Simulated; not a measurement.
Input and command of a plane-wave DFT calculation:

```yaml
crystal:
  lattice:
    - [5.3130032621, 0.0, 0.0]
    - [0.0, 5.3130032621, 0.0]
    - [0.0, 0.0, 5.3130032621]
  atoms:
    - { symbol: Nb, position: [0.0, 0.0, 0.0] }
    - { symbol: Ag, position: [0.5, 0.0, 0.0] }
    - { symbol: Ag, position: [0.0, 0.5, 0.0] }
    - { symbol: Ag, position: [0.0, 0.0, 0.5] }
basis:
  ecutwfc: 420
kpoints:
  mp_grid: { grid: [10, 10, 10] }
hamiltonian:
  xc: pbe
scf:
  occupations: { method: gaussian, width: 0.1 }
output:
  forces: true
  stress: true
  eigenvalues: true
  write_density: true
  write_potential: true
  elf: true
  volumetric_format: npy
relax:
  adjacent_minimum: "off"
  f_tol: 0.01
  max_steps: 80
  cell: { stress_tol: 0.05 }
```

```bash
dft run input.yaml --threads 1 --pin off --max-ram 2560MiB --backend cpu --events-out ev --progress --plain --runs-dir out
```

Processor: Intel(R) Xeon(R) Platinum 8259CL CPU @ 2.50GHz (Skylake/Cascade Lake), 1 thread, on a host shared with other jobs.

Problem. How long does it run, and how much memory does it take?

Solution. About 88 s on 1 thread of Intel(R) Xeon(R) Platinum 8259CL CPU @ 2.50GHz (Skylake/Cascade Lake), with other jobs on the host, peak memory 0.62 GiB. It solves 42 bands at 56 k points (the mesh reduced by the symmetry that the task leaves, which can be less than the crystal's) with about 2945 plane waves (on the last cell), in 18 SCF iterations over 3 ionic steps.
